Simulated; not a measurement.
# ClF3: a short molecular-dynamics run

A trajectory of ClF3, a randomly packed cell with 16 atoms that was not relaxed first: 30 steps of 1 fs under a Langevin thermostat at 2000 K.

All numbers below are computed with an electronic-structure code (DFT PBE, plane waves, PAW, scalar-relativistic, no spin polarisation).

## (1) Starting point

The cell holds 16 atoms (Cl4F12): a = 6.391 Å, b = 5.892 Å, c = 8.095 Å, α = 101.92°, β = 74.09°, γ = 75.03°.

As a file:

```xyz
16
Lattice="6.2004 1.0685 1.1199 0.8061 5.7079 -1.2208 0.8543 -0.1248 8.0490" Properties=species:S:1:pos:R:3 pbc="T T T"
Cl    5.8123    5.7470    6.4923
Cl    4.2483    1.9757    4.7665
Cl    5.0842    4.6641    3.6237
Cl    1.6338    5.5151    3.1113
F     2.6041    4.0099    5.0671
F     1.9054    5.3024    6.8157
F     0.9033    2.6083    4.1319
F     2.9857    1.8519    7.8292
F     1.1351    2.2232    1.8545
F     1.2928    2.6290    6.4337
F     3.3991    3.0372    2.1786
F     5.5324    5.4629    1.0693
F     5.6167    2.9308    1.4282
F     1.5352    4.2190    0.7079
F     2.7562    0.8611    2.7706
F     3.9120    3.8322    6.9988
```

## (2) Dynamics

input.yaml

```yaml
crystal:
  lattice:
    - [6.20039, 1.068488, 1.119882]
    - [0.806087, 5.707927, -1.220755]
    - [0.854293, -0.124781, 8.049]
  atoms:
    - { symbol: Cl, position: [0.704984, 0.893333, 0.844002] }
    - { symbol: Cl, position: [0.576878, 0.250163, 0.549865] }
    - { symbol: Cl, position: [0.664631, 0.702867, 0.464337] }
    - { symbol: Cl, position: [0.065834, 0.965351, 0.523791] }
    - { symbol: F, position: [0.236126, 0.673589, 0.698834] }
    - { symbol: F, position: [0.049568, 0.941153, 0.982621] }
    - { symbol: F, position: [0.00428, 0.468932, 0.583869] }
    - { symbol: F, position: [0.31004, 0.28768, 0.973188] }
    - { symbol: F, position: [0.0962, 0.377487, 0.274274] }
    - { symbol: F, position: [0.027307, 0.474438, 0.867477] }
    - { symbol: F, position: [0.451091, 0.453715, 0.276718] }
    - { symbol: F, position: [0.765328, 0.817087, 0.150289] }
    - { symbol: F, position: [0.843552, 0.358052, 0.114376] }
    - { symbol: F, position: [0.129484, 0.718824, 0.17895] }
    - { symbol: F, position: [0.391923, 0.084106, 0.302443] }
    - { symbol: F, position: [0.427089, 0.611172, 0.902791] }
kpoints:
  mp_grid: { grid: [3, 3, 2] }
magnetization:
  spin_polarized: false
scf:
  occupations: { method: fermi_dirac, width: 0.05 }
hamiltonian:
  pseudopotentials: { kind: paw }
  xc: pbe
basis:
  ecutwfc: 420
md:
  timestep: 1.0
  n_steps: 30
  ensemble: nvt_langevin
  temperature: 2000.0
  initial_velocities: maxwell_boltzmann
  seed: 371924
```

The run is started by

```console
> dft run input.yaml --threads 2 --pin off --max-ram 2560MiB --backend cpu --events-out ev --progress --plain --runs-dir out
```

Log, cut to the lines that bear on the results:

```text
Warning: md: disabling space-group detection — thermal motion breaks the input geometry's symmetry, so no spatial operation reduces the k-mesh or symmetrises the density; time reversal is kept, so that k and −k are solved as one point where they differ and the mesh holds both, and exact [...]
Warning: RAYON_NUM_THREADS=2 ignored (pool sized by the plan → 2); use --threads N
[...]
Pseudopotentials: kind: paw
Pseudopotential: Cl, paw, valence charge 7, recommended cutoff 420 eV (normal), Cl.paw
Pseudopotential: F, paw, valence charge 7, recommended cutoff 420 eV (normal), F.paw
Functional definition: PBE
[...]
Crystal: 16 atoms, lattice volume = 270.300 Å³
Basis set: ecut = 420 eV, 5287 PW (Γ), exchange–correlation on 90×80×120 points (8 copies of the dense FFT grid, shifted against one another)
Bands: 72, of which v1, the nominal top of the filled ones, is band 56 counted from 1 (55 counted from 0)
Symmetry: 1 space group operations
k-points: 10 of 18 (time reversal used)
[...]
SCF iter   1: F=—  HF=-13971.818205 eV  |F-HF|=—  |Δ(HF+E_count)|=         —  Δρ=2.15e-2  dr2=2.43e0  ethr=1.77e-3  ⟨swp⟩=8.1  Hψ=2846  notcnv=0  defer=15
[...]
md step     0: t =     0.00 fs  T =  1875.0 K  F+E_penalty+E_count = -13971.75584495 eV  E_kin = 3.877800 eV  (15 SCF iters)
[...]
SCF iter  12: F=—  HF=-13971.766210 eV  |F-HF|=—  |Δ(HF+E_count)|=   2.02e-9  Δρ=4.25e-6  dr2=5.58e-8  ethr=2.06e-10  ⟨swp⟩=1.0  Hψ=720  notcnv=0
```

## (3) The log goes on

Output, continued, cut to the lines that bear on the results:

```text
SCF iter  13: F=-13971.766210 eV  HF=-13971.766210 eV  |F-HF|=1.10e-8  |Δ(HF+E_count)|=  3.60e-10  Δρ=2.07e-6  dr2=1.24e-8  ethr=1.43e-11  ⟨swp⟩=3.0  Hψ=1738  notcnv=0
[...]
md step     1: t =     1.00 fs  T =  1936.9 K  F+E_penalty+E_count = -13971.76621023 eV  E_kin = 4.005876 eV  (13 SCF iters)
[...]
md step     8: t =     8.00 fs  T =  1837.6 K  F+E_penalty+E_count = -13972.03288416 eV  E_kin = 3.800369 eV  (11 SCF iters)
[...]
md step    15: t =    15.00 fs  T =  2093.3 K  F+E_penalty+E_count = -13972.67318712 eV  E_kin = 4.329352 eV  (10 SCF iters)
[...]
md step    22: t =    22.00 fs  T =  2887.0 K  F+E_penalty+E_count = -13974.01053884 eV  E_kin = 5.970868 eV  (10 SCF iters)
[...]
md step    29: t =    29.00 fs  T =  4461.9 K  F+E_penalty+E_count = -13976.82100894 eV  E_kin = 9.227825 eV  (11 SCF iters)
[...]
md step    30: t =    30.00 fs  T =  4650.7 K  F+E_penalty+E_count = -13977.26959580 eV  E_kin = 9.618302 eV  (15 SCF iters)
SCF converged after 15 iterations
Free energy (F): -13977.269596 eV
[...]
E sigma→0 (E₀):  -13977.183603 eV
Entropy (-TS):   -0.171985 eV (-10.749 meV/atom)
Fermi energy:    -1.167037 eV
[...]
--- Forces (eV/Å), atoms counted from 1 ---
  atom   1  Cl    -2.89906648    -0.03776339     0.39967428
  atom   2  Cl     2.32131112    -0.88650858     0.03343229
  atom   3  Cl    -0.75937297    -0.19924938     0.22134095
  atom   4  Cl    -2.50841410     0.63408103    -0.72959023
  atom   5  F      1.31927750     2.35124455    -0.27904601
  atom   6  F      0.40916173     0.04243495    -0.17194833
  atom   7  F      0.39930273    -0.69266044     0.54276801
  atom   8  F      0.56780760     0.09050002    -0.13111504
[...]
--- MD trajectory: 30 steps, t = 0.0 → 30.0 fs ---
  final state: T = 4650.7 K   F+E_penalty+E_count = -13977.26959580 eV   E_kin = 9.618302 eV
```

Wall time 1.8 min (2 threads of AMD EPYC 9R45 (Zen 5), shared host); peak memory 0.74 GiB.

## (4) The trajectory

One step in 2; energies are changes from step 0; msd is the mean square displacement from the start, the centre of mass held:

| time (fs) | T (K) | potential energy change (meV/atom) | msd F (Å²) | msd Cl (Å²) |
| --- | --- | --- | --- | --- |
| 0.0 | 1875 | 0.0 | 0.000 | 0.000 |
| 2.0 | 1849 | -1.8 | 0.001 | 0.001 |
| 4.0 | 1708 | -5.3 | 0.004 | 0.002 |
| 6.0 | 1844 | -10.5 | 0.008 | 0.005 |
| 8.0 | 1838 | -17.3 | 0.014 | 0.010 |
| 10.0 | 1953 | -25.4 | 0.021 | 0.016 |
| 12.0 | 2062 | -36.0 | 0.030 | 0.024 |
| 14.0 | 2104 | -49.5 | 0.041 | 0.033 |
| 16.0 | 2174 | -65.9 | 0.054 | 0.043 |
| 18.0 | 2159 | -85.7 | 0.069 | 0.055 |
| 20.0 | 2457 | -110.4 | 0.087 | 0.067 |
| 22.0 | 2887 | -140.9 | 0.109 | 0.081 |
| 24.0 | 3348 | -180.7 | 0.134 | 0.099 |
| 26.0 | 3742 | -230.6 | 0.163 | 0.120 |
| 28.0 | 4271 | -287.1 | 0.197 | 0.145 |
| 30.0 | 4651 | -344.6 | 0.236 | 0.175 |

time (fs), T (K) and a bar:
```
      0.0       1875 ##
      1.0       1937 ##
      3.0       1717 
      4.0       1708 
      5.0       1859 ##
      7.0       1793 #
      8.0       1838 #
      9.0       1849 #
     10.0       1953 ##
     12.0       2062 ####
     13.0       2099 ####
     14.0       2104 ####
     16.0       2174 #####
     17.0       2166 #####
     18.0       2159 #####
     20.0       2457 ########
     21.0       2701 ##########
     22.0       2887 ############
     23.0       3182 ###############
     25.0       3730 #####################
     26.0       3742 #####################
     27.0       3929 #######################
     29.0       4462 ############################
     30.0       4651 ##############################
```

Pair distribution over the second half of the run:

| r (Å) | g F–F | g Cl–F | g Cl–Cl |
| --- | --- | --- | --- |
| 0.68 | 0.00 | 0.00 | 0.00 |
| 0.84 | 0.00 | 0.00 | 0.00 |
| 1.00 | 0.00 | 0.00 | 0.00 |
| 1.16 | 0.00 | 0.00 | 0.00 |
| 1.32 | 0.03 | 0.00 | 0.00 |
| 1.48 | 0.17 | 0.00 | 0.00 |
| 1.64 | 0.53 | 0.00 | 0.00 |
| 1.80 | 0.84 | 0.00 | 0.00 |
| 1.96 | 0.97 | 0.00 | 0.00 |
| 2.12 | 0.61 | 0.04 | 0.14 |
| 2.28 | 0.63 | 0.50 | 0.93 |
| 2.44 | 2.09 | 0.42 | 1.18 |
| 2.60 | 2.37 | 0.48 | 1.46 |

## (5) Frames from the trajectory

Extended XYZ, with forces in eV/Å:

```xyz
16
Lattice="6.200 1.068 1.120 0.806 5.708 -1.221 0.854 -0.125 8.049" Properties=species:S:1:pos:R:3:forces:R:3 pbc="T T T" time_fs=5.0 T=1859 dE=-0.1213
Cl    5.820    5.718    6.462   -0.528   -0.314   -0.123
Cl    4.298    1.980    4.793    0.404   -0.009   -0.052
Cl    5.063    4.639    3.641   -0.099   -0.011   -0.055
Cl    1.576    5.568    3.160   -0.532    0.038    0.018
F     2.573    4.038    5.120    0.382    0.290   -0.310
F     1.883    5.268    6.792   -0.211    0.383   -0.155
F     0.902    2.659    4.155   -0.312   -0.142    0.055
F     3.091    1.881    7.810    0.616   -0.249   -0.243
F     1.102    2.184    1.877    0.104   -0.017    0.374
F     1.315    2.670    6.351   -0.227   -0.346   -0.158
F     3.369    3.001    2.181    0.250    0.144    0.188
F     5.469    5.458    1.079   -0.618    0.358    0.550
F     5.703    2.933    1.433    0.070   -0.245   -0.078
F     1.525    4.206    0.730   -0.038    0.201   -0.029
F     2.759    0.769    2.713    0.149   -0.268    0.017
F     3.959    3.883    7.006    0.590    0.187    0.001
16
Lattice="6.200 1.068 1.120 0.806 5.708 -1.221 0.854 -0.125 8.049" Properties=species:S:1:pos:R:3:forces:R:3 pbc="T T T" time_fs=10.0 T=1953 dE=-0.4071
Cl    5.823    5.690    6.415   -0.788   -0.404   -0.183
Cl    4.350    1.968    4.829    0.729   -0.054   -0.076
Cl    5.033    4.604    3.667   -0.220   -0.110    0.008
Cl    1.516    5.621    3.198   -0.885    0.095    0.033
F     2.528    4.067    5.158    0.349    0.518   -0.224
F     1.874    5.227    6.751   -0.078    0.364   -0.320
F     0.882    2.695    4.176   -0.377   -0.099    0.048
F     3.191    1.908    7.791    0.724   -0.216   -0.265
F     1.087    2.162    1.909    0.085   -0.112    0.242
F     1.344    2.699    6.274   -0.251   -0.443   -0.112
F     3.363    2.974    2.182    0.174    0.220    0.260
F     5.418    5.458    1.092   -0.921    0.515    0.611
F     5.779    2.924    1.473    0.223   -0.279    0.103
F     1.525    4.199    0.740   -0.069    0.117   -0.077
F     2.755    0.669    2.641    0.507   -0.357   -0.123
F     4.022    3.911    7.024    0.799    0.244    0.075
16
Lattice="6.200 1.068 1.120 0.806 5.708 -1.221 0.854 -0.125 8.049" Properties=species:S:1:pos:R:3:forces:R:3 pbc="T T T" time_fs=15.0 T=2093 dE=-0.9173
Cl    5.833    5.647    6.368   -1.153   -0.523   -0.167
Cl    4.412    1.951    4.868    1.210   -0.220   -0.072
Cl    5.002    4.566    3.683   -0.392   -0.169    0.025
Cl    1.457    5.677    3.223   -1.360    0.197   -0.038
F     2.486    4.114    5.183    0.382    1.029    0.006
F     1.863    5.200    6.700    0.166    0.251   -0.629
F     0.869    2.743    4.189   -0.427   -0.114    0.008
F     3.283    1.938    7.777    0.771   -0.143   -0.276
F     1.068    2.134    1.941   -0.016   -0.201    0.012
F     1.350    2.714    6.181   -0.347   -0.675    0.010
F     3.361    2.949    2.210    0.152    0.308    0.390
F     5.368    5.469    1.110   -1.254    0.643    0.625
F     5.865    2.906    1.525    0.432   -0.335    0.367
F     1.519    4.207    0.739   -0.131    0.074   -0.129
F     2.739    0.566    2.565    0.977   -0.425   -0.202
F     4.099    3.928    7.046    0.991    0.302    0.071
16
Lattice="6.200 1.068 1.120 0.806 5.708 -1.221 0.854 -0.125 8.049" Properties=species:S:1:pos:R:3:forces:R:3 pbc="T T T" time_fs=20.0 T=2457 dE=-1.7671
Cl    5.821    5.603    6.341   -1.680   -0.565   -0.078
Cl    4.468    1.934    4.908    1.805   -0.480   -0.031
Cl    4.975    4.520    3.712   -0.561   -0.185    0.078
Cl    1.389    5.717    3.253   -1.943    0.363   -0.202
F     2.457    4.181    5.214    0.499    1.977    0.392
F     1.863    5.175    6.625    0.555   -0.106   -1.147
F     0.850    2.787    4.204   -0.354   -0.201    0.065
F     3.361    1.978    7.758    0.738   -0.029   -0.261
F     1.046    2.097    1.969   -0.219   -0.247   -0.428
F     1.352    2.722    6.066   -0.604   -1.231    0.179
F     3.366    2.905    2.257    0.162    0.381    0.535
F     5.315    5.483    1.139   -1.666    0.768    0.581
F     5.940    2.904    1.584    0.714   -0.351    0.747
F     1.501    4.211    0.736   -0.228    0.067   -0.174
F     2.750    0.458    2.505    1.613   -0.570   -0.243
F     4.184    3.933    7.066    1.169    0.410   -0.012
16
Lattice="6.200 1.068 1.120 0.806 5.708 -1.221 0.854 -0.125 8.049" Properties=species:S:1:pos:R:3:forces:R:3 pbc="T T T" time_fs=25.0 T=3730 dE=-3.2743
Cl    5.786    5.577    6.300   -2.280   -0.463    0.095
Cl    4.537    1.917    4.958    2.326   -0.757    0.030
Cl    4.955    4.473    3.748   -0.719   -0.196    0.167
Cl    1.311    5.752    3.284   -2.491    0.563   -0.472
F     2.437    4.249    5.250    0.654    3.103    0.851
F     1.865    5.152    6.526    0.984   -0.656   -1.607
F     0.821    2.820    4.234   -0.073   -0.342    0.383
F     3.450    2.026    7.741    0.660    0.083   -0.218
F     1.017    2.062    1.984   -0.594   -0.372   -1.242
F     1.362    2.711    5.950   -0.988   -2.012    0.132
F     3.393    2.863    2.318    0.244    0.490    0.666
F     5.252    5.473    1.199   -2.103    0.865    0.343
F     6.016    2.900    1.661    1.145   -0.223    1.345
F     1.467    4.222    0.760   -0.263    0.078   -0.188
F     2.797    0.310    2.440    2.274   -0.732   -0.114
F     4.292    3.929    7.072    1.223    0.570   -0.170
16
Lattice="6.200 1.068 1.120 0.806 5.708 -1.221 0.854 -0.125 8.049" Properties=species:S:1:pos:R:3:forces:R:3 pbc="T T T" time_fs=30.0 T=4651 dE=-5.5138
Cl    5.740    5.535    6.257   -2.899   -0.038    0.400
Cl    4.635    1.891    5.007    2.321   -0.887    0.033
Cl    4.942    4.429    3.789   -0.759   -0.199    0.221
Cl    1.209    5.791    3.317   -2.508    0.634   -0.730
F     2.417    4.348    5.308    1.319    2.351   -0.279
F     1.889    5.130    6.386    0.409    0.042   -0.172
F     0.781    2.850    4.285    0.399   -0.693    0.543
F     3.559    2.059    7.698    0.568    0.090   -0.131
F     1.000    2.013    1.967   -1.143   -0.582   -2.215
F     1.358    2.699    5.839   -1.000   -2.337   -0.123
F     3.438    2.840    2.380    0.424    0.654    0.730
F     5.182    5.437    1.276   -1.902    0.713   -0.114
F     6.081    2.898    1.751    1.711    0.051    2.140
F     1.443    4.219    0.773   -0.123    0.083   -0.099
F     2.867    0.150    2.373    2.062   -0.564    0.154
F     4.402    3.920    7.071    1.119    0.680   -0.359
```

## (6) What came out

```
                             quantity                             value
                               length                  30 steps of 1 fs
     temperature, first and last step                   1875 and 4651 K
             temperature, second half  mean 3142 K, from 2093 to 4651 K
        potential energy, second half      -171 meV/atom from the start
mean square displacement, second half              F 0.125, Cl 0.094 Å²
```

What this shows: Against a set 2000 K the second half averages 3142 K, going from 2093 to 4651 K over that half; the potential energy of that half lies 171 meV/atom under the start, so the atoms have moved to lower-lying arrangements, and the energy set free heats the cell. Over the second half F atoms stand 0.4 Å (root mean square) from where they began, and the farthest move is 0.8 Å. 30 fs on 16 atoms is far too short and small for converged averages.
